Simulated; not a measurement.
# Sr2CdPt2: a short molecular-dynamics run

A trajectory of Sr2CdPt2, a distorted structure with 5 atoms that was not relaxed first: 20 steps of 1 fs at constant energy, with velocities drawn for 900 K.

Program: an electronic-structure code. Level of theory: DFT PBE, plane waves, PAW, scalar-relativistic, no spin polarisation. These are calculated values, not measurements.

## 1. The structure to begin with

The cell holds 5 atoms (CdPt2Sr2): a = 5.803 Å, b = 4.660 Å, c = 6.032 Å, α = 70.38°, β = 119.93°, γ = 109.56°.

Structure file:

```xyz
5
Lattice="-2.1335 2.8484 4.5836 4.6563 0.0339 0.1713 2.1776 3.0771 -4.7095" Properties=species:S:1:pos:R:3 pbc="T T T"
Pt    2.8951    4.3054   -0.0541
Pt    2.5133    1.6469    0.0475
Cd    4.6719    5.9226    0.0417
Sr   -0.1188    2.9975    1.8172
Sr    4.7395    2.9638   -1.4899
```

## 2. Dynamics

input.yaml

```yaml
crystal:
  lattice:
    - [-2.133486, 2.848372, 4.58365]
    - [4.656349, 0.033914, 0.171335]
    - [2.177631, 3.077055, -4.709472]
  atoms:
    - { symbol: Pt, position: [0.715589, 0.608195, 0.730094] }
    - { symbol: Pt, position: [0.27377, 0.536168, 0.275873] }
    - { symbol: Cd, position: [0.993441, 0.993572, 0.994186] }
    - { symbol: Sr, position: [0.712319, 0.154466, 0.313047] }
    - { symbol: Sr, position: [0.319246, 0.856287, 0.658241] }
kpoints:
  mp_grid: { grid: [3, 4, 3] }
magnetization:
  spin_polarized: false
scf:
  occupations: { method: gaussian, width: 0.1 }
hamiltonian:
  pseudopotentials: { kind: paw }
  xc: pbe
basis:
  ecutwfc: 420
md:
  timestep: 1.0
  n_steps: 20
  ensemble: nve
  temperature: 900.0
  initial_velocities: maxwell_boltzmann
  seed: 576469
```

Launch:

```
dft run input.yaml --threads 2 --pin off --max-ram 2560MiB --backend cpu --events-out ev --progress --plain --runs-dir out
```

The log of the run (excerpt; [...] marks lines left out):

```text
Warning: md: disabling space-group detection — thermal motion breaks the input geometry's symmetry, so no spatial operation reduces the k-mesh or symmetrises the density; time reversal is kept, so that k and −k are solved as one point where they differ and the mesh holds both, and exact [...]
Warning: RAYON_NUM_THREADS=2 ignored (pool sized by the plan → 2); use --threads N
[...]
Pseudopotentials: kind: paw
Pseudopotential: Pt, paw, valence charge 18, recommended cutoff 420 eV (normal), Pt.paw
Pseudopotential: Cd, paw, valence charge 20, recommended cutoff 420 eV (normal), Cd.paw
Pseudopotential: Sr, paw, valence charge 10, recommended cutoff 420 eV (normal), Sr.paw
Functional definition: PBE
[...]
Crystal: 5 atoms, lattice volume = 130.325 Å³
Basis set: ecut = 420 eV, 2553 PW (Γ), exchange–correlation on 80×64×90 points (8 copies of the dense FFT grid, shifted against one another)
Bands: 46, of which v1, the nominal top of the filled ones, is band 38 counted from 1 (37 counted from 0)
Symmetry: 1 space group operations
k-points: 19 of 36 (time reversal used)
[...]
SCF iter   1: F=—  HF=-40391.250312 eV  |F-HF|=—  |Δ(HF+E_count)|=         —  Δρ=3.44e-3  dr2=1.71e-2  ethr=1.77e-3  ⟨swp⟩=9.2  Hψ=4117  notcnv=0
[...]
md step     0: t =     0.00 fs  T =   900.0 K  F+E_penalty+E_count = -40391.25055746 eV  E_kin = 0.465336 eV  conserved = -40390.78522146 eV  (9 SCF iters)
[...]
md step     4: t =     4.00 fs  T =  1075.5 K  F+E_penalty+E_count = -40391.34132676 eV  E_kin = 0.556059 eV  conserved = -40390.78526787 eV  (6 SCF iters)
[...]
md step     5: t =     5.00 fs  T =  1126.2 K  F+E_penalty+E_count = -40391.36756541 eV  E_kin = 0.582286 eV  conserved = -40390.78527980 eV  (2 SCF iters)
SCF iter   1: F=—  HF=-40391.394833 eV  |F-HF|=—  |Δ(HF+E_count)|=         —  Δρ=2.84e-6  dr2=5.33e-9  ethr=6.58e-11  ⟨swp⟩=2.0  Hψ=1680  notcnv=0  defer=29
[...]
```

## 3. More of the same log

The log, continued (excerpt; [...] marks lines left out):

```text
SCF iter   2: F=-40391.394833 eV  HF=-40391.394833 eV  |F-HF|=9.46e-11  |Δ(HF+E_count)|=  3.78e-10  Δρ=1.34e-6  dr2=7.71e-10  ethr=6.58e-12  ⟨swp⟩=3.0  Hψ=3286  notcnv=0
[...]
md step     6: t =     6.00 fs  T =  1178.9 K  F+E_penalty+E_count = -40391.39483313 eV  E_kin = 0.609542 eV  conserved = -40390.78529155 eV  (2 SCF iters)
[...]
md step     9: t =     9.00 fs  T =  1345.3 K  F+E_penalty+E_count = -40391.48089217 eV  E_kin = 0.695568 eV  conserved = -40390.78532440 eV  (2 SCF iters)
[...]
md step    12: t =    12.00 fs  T =  1516.7 K  F+E_penalty+E_count = -40391.56954146 eV  E_kin = 0.784189 eV  conserved = -40390.78535231 eV  (2 SCF iters)
[...]
md step    15: t =    15.00 fs  T =  1684.7 K  F+E_penalty+E_count = -40391.65645463 eV  E_kin = 0.871080 eV  conserved = -40390.78537430 eV  (3 SCF iters)
[...]
md step    19: t =    19.00 fs  T =  1892.0 K  F+E_penalty+E_count = -40391.76363134 eV  E_kin = 0.978237 eV  conserved = -40390.78539461 eV  (2 SCF iters)
[...]
md step    20: t =    20.00 fs  T =  1939.5 K  F+E_penalty+E_count = -40391.78819201 eV  E_kin = 1.002794 eV  conserved = -40390.78539841 eV  (6 SCF iters)
SCF converged after 6 iterations
Free energy (F): -40391.788192 eV
[...]
E sigma→0 (E₀):  -40391.784655 eV
Entropy (-TS):   -0.007074 eV (-1.415 meV/atom)
Fermi energy:    11.935404 eV
[...]
--- Forces (eV/Å), atoms counted from 1 ---
  atom   1  Pt    -2.20761936     0.31399688     0.25466962
  atom   2  Pt    -0.58403435    -0.36621567     0.04302363
  atom   3  Cd     1.00599874     0.30059642     0.40974269
  atom   4  Sr     1.29616853    -0.33137349     0.55391793
  atom   5  Sr     0.48947216     0.08298241    -1.26136483
[...]
--- MD trajectory: 20 steps, t = 0.0 → 20.0 fs ---
  final state: T = 1939.5 K   F+E_penalty+E_count = -40391.78819201 eV   E_kin = 1.002794 eV
  conserved energy: peak-to-peak 1.769e-4 eV (3.539e-5 eV/atom) over 20.0 fs
```

It took 54 s on 2 threads of Arm Neoverse V2, shared host; peak memory 0.54 GiB.

## 4. What the atoms did

The trajectory, every 2 steps (energies from step 0); msd is the mean square displacement from the start, the centre of mass held:

| time (fs) | T (K) | potential energy change (meV/atom) | total energy change (meV/atom) | msd Cd (Å²) | msd Sr (Å²) | msd Pt (Å²) |
| --- | --- | --- | --- | --- | --- | --- |
| 0.0 | 900 | 0.0 | 0.00 | 0.000 | 0.000 | 0.000 |
| 2.0 | 982 | -8.4 | 0.00 | 0.000 | 0.000 | 0.000 |
| 4.0 | 1075 | -18.2 | -0.01 | 0.001 | 0.000 | 0.000 |
| 6.0 | 1179 | -28.9 | -0.01 | 0.002 | 0.001 | 0.000 |
| 8.0 | 1289 | -40.2 | -0.02 | 0.003 | 0.001 | 0.000 |
| 10.0 | 1402 | -52.0 | -0.02 | 0.006 | 0.001 | 0.001 |
| 12.0 | 1517 | -63.8 | -0.03 | 0.009 | 0.002 | 0.001 |
| 14.0 | 1630 | -75.5 | -0.03 | 0.013 | 0.002 | 0.001 |
| 16.0 | 1739 | -86.8 | -0.03 | 0.017 | 0.003 | 0.002 |
| 18.0 | 1843 | -97.5 | -0.03 | 0.023 | 0.004 | 0.003 |
| 20.0 | 1939 | -107.5 | -0.04 | 0.030 | 0.004 | 0.003 |

time (fs), T (K) and a bar:
```
      0.0        900 
      1.0        939 #
      2.0        982 ##
      3.0       1027 ####
      4.0       1075 #####
      5.0       1126 #######
      6.0       1179 ########
      7.0       1233 ##########
      8.0       1289 ###########
      9.0       1345 #############
     10.0       1402 ##############
     11.0       1460 ################
     12.0       1517 ##################
     13.0       1573 ###################
     14.0       1630 #####################
     15.0       1685 #######################
     16.0       1739 ########################
     17.0       1791 ##########################
     18.0       1843 ###########################
     19.0       1892 #############################
     20.0       1939 ##############################
```

## 5. Frames from the trajectory

Positions (Å) and forces (eV/Å):

```xyz
5
Lattice="-2.133 2.848 4.584 4.656 0.034 0.171 2.178 3.077 -4.709" Properties=species:S:1:pos:R:3:forces:R:3 pbc="T T T" time_fs=2.0 T=982 dE=-0.0422
Pt    2.892    4.309   -0.053   -3.910   -0.637    0.421
Pt    2.514    1.643    0.048   -0.975   -0.434    0.139
Cd    4.684    5.926    0.041    2.907    1.793    0.388
Sr   -0.128    2.994    1.814    1.143   -0.516    0.630
Sr    4.738    2.962   -1.489    0.836   -0.206   -1.578
5
Lattice="-2.133 2.848 4.584 4.656 0.034 0.171 2.178 3.077 -4.709" Properties=species:S:1:pos:R:3:forces:R:3 pbc="T T T" time_fs=5.0 T=1126 dE=-0.1170
Pt    2.886    4.315   -0.050   -3.669   -0.459    0.400
Pt    2.514    1.638    0.049   -0.938   -0.432    0.124
Cd    4.705    5.933    0.039    2.629    1.557    0.388
Sr   -0.142    2.988    1.809    1.177   -0.494    0.642
Sr    4.737    2.960   -1.490    0.800   -0.172   -1.554
5
Lattice="-2.133 2.848 4.584 4.656 0.034 0.171 2.178 3.077 -4.709" Properties=species:S:1:pos:R:3:forces:R:3 pbc="T T T" time_fs=8.0 T=1289 dE=-0.2011
Pt    2.879    4.320   -0.048   -3.393   -0.276    0.376
Pt    2.514    1.632    0.050   -0.890   -0.428    0.109
Cd    4.728    5.940    0.038    2.322    1.301    0.389
Sr   -0.154    2.981    1.804    1.208   -0.468    0.644
Sr    4.737    2.957   -1.491    0.754   -0.129   -1.517
5
Lattice="-2.133 2.848 4.584 4.656 0.034 0.171 2.178 3.077 -4.709" Properties=species:S:1:pos:R:3:forces:R:3 pbc="T T T" time_fs=10.0 T=1402 dE=-0.2598
Pt    2.873    4.323   -0.046   -3.198   -0.157    0.358
Pt    2.514    1.629    0.051   -0.853   -0.424    0.098
Cd    4.744    5.946    0.037    2.107    1.127    0.390
Sr   -0.161    2.977    1.802    1.226   -0.449    0.640
Sr    4.738    2.956   -1.493    0.718   -0.097   -1.485
5
Lattice="-2.133 2.848 4.584 4.656 0.034 0.171 2.178 3.077 -4.709" Properties=species:S:1:pos:R:3:forces:R:3 pbc="T T T" time_fs=12.0 T=1517 dE=-0.3190
Pt    2.866    4.326   -0.045   -2.998   -0.043    0.339
Pt    2.514    1.625    0.051   -0.810   -0.418    0.087
Cd    4.761    5.952    0.037    1.887    0.953    0.392
Sr   -0.168    2.972    1.799    1.243   -0.428    0.631
Sr    4.738    2.954   -1.496    0.677   -0.063   -1.449
5
Lattice="-2.133 2.848 4.584 4.656 0.034 0.171 2.178 3.077 -4.709" Properties=species:S:1:pos:R:3:forces:R:3 pbc="T T T" time_fs=15.0 T=1685 dE=-0.4059
Pt    2.855    4.331   -0.042   -2.696    0.111    0.308
Pt    2.513    1.619    0.053   -0.736   -0.405    0.071
Cd    4.788    5.962    0.036    1.554    0.697    0.397
Sr   -0.178    2.964    1.796    1.266   -0.394    0.609
Sr    4.740    2.951   -1.501    0.611   -0.010   -1.385
5
Lattice="-2.133 2.848 4.584 4.656 0.034 0.171 2.178 3.077 -4.709" Properties=species:S:1:pos:R:3:forces:R:3 pbc="T T T" time_fs=18.0 T=1843 dE=-0.4875
Pt    2.843    4.336   -0.039   -2.399    0.242    0.277
Pt    2.511    1.613    0.054   -0.649   -0.385    0.054
Cd    4.815    5.972    0.036    1.223    0.454    0.404
Sr   -0.186    2.957    1.794    1.285   -0.357    0.579
Sr    4.742    2.948   -1.508    0.539    0.046   -1.313
5
Lattice="-2.133 2.848 4.584 4.656 0.034 0.171 2.178 3.077 -4.709" Properties=species:S:1:pos:R:3:forces:R:3 pbc="T T T" time_fs=20.0 T=1939 dE=-0.5376
Pt    2.835    4.340   -0.037   -2.208    0.314    0.255
Pt    2.510    1.608    0.054   -0.584   -0.366    0.043
Cd    4.834    5.980    0.036    1.006    0.301    0.410
Sr   -0.190    2.951    1.793    1.296   -0.331    0.554
Sr    4.744    2.946   -1.513    0.489    0.083   -1.261
```

## 6. Outcome

```
                             quantity                             value
                               length                  20 steps of 1 fs
     temperature, first and last step                    900 and 1939 K
             temperature, second half  mean 1679 K, from 1402 to 1939 K
        potential energy, second half       -81 meV/atom from the start
   largest change of the total energy                     0.04 meV/atom
mean square displacement, second half   Cd 0.016, Sr 0.003, Pt 0.002 Å²
```

What this shows: The temperature starts at 900 K and averages 1679 K in the second half, where it still rises, from 1402 to 1939 K; the start was no minimum (force components up to 4.0 eV/Å), and the potential energy that it sheds (81 meV/atom) turns into motion. The total energy strays from its start by at most 0.04 meV/atom, under 0.1 % of the mean kinetic energy, so a step of 1 fs is short enough over this time. No atom gets farther than 0.17 Å from its start, with the drift of the whole removed, against a typical distance of 2.7 Å between sites at the start. 20 fs on 5 atoms is far too short and small for converged averages.
